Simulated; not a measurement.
## Structures of Cs$_{3}$Ru: which is lowest?

Plane-wave DFT with scalar-relativistic PAW potentials, cutoff 420 eV, Γ-centred meshes chosen by cell and gap, Gaussian smearing with energies taken to zero width. Every cell was relaxed (cell and atoms) in a run of its own, within the symmetry of its start. Functional: PBE.

Relaxed structures (starts from databases or built by putting these elements on another compound's sites):
A. Fm-3m, 4 atoms in the computed cell, a = 8.877 Å; sites (symmetry × multiplicity) Cs -43m × 8 + m-3m × 4, Ru m-3m × 4; start: built
B. Pm-3m, 4 atoms in the computed cell, a = 5.657 Å; sites (symmetry × multiplicity) Cs 4/mm.m × 3, Ru m-3m × 1; start: built

Q: Rank them by energy. Could pressure change the order?

A:
| structure | group | E − E(lowest) (meV/atom) | V (Å³/atom) | gap on mesh (eV) |
| --- | --- | --- | --- | --- |
| A | Fm-3m | 0.0 | 43.72 | 0.00 |
| B | Pm-3m | 85 | 45.25 | 0.00 |

A is lowest, 85 meV/atom under B. The lowest is also the densest of these, so pressure wouldn't bring one of the others in at first order. Other structures may lie lower than all of these, and vibrations aren't counted.

Spin-orbit coupling is left out, which matters for the bands of heavy elements.

Timing: of two timed runs behind this (PBE cell relaxation; inputs of 4 atoms), the shorter took 26 s of wall time and the longer 55 s, on one thread of Arm Neoverse V1. Launch command: `dft run input.yaml --threads 1 --pin off --max-ram 2560MiB --backend cpu --events-out ev --progress --plain --runs-dir out`. The hosts were shared, so the times are rough. The program was a development build.
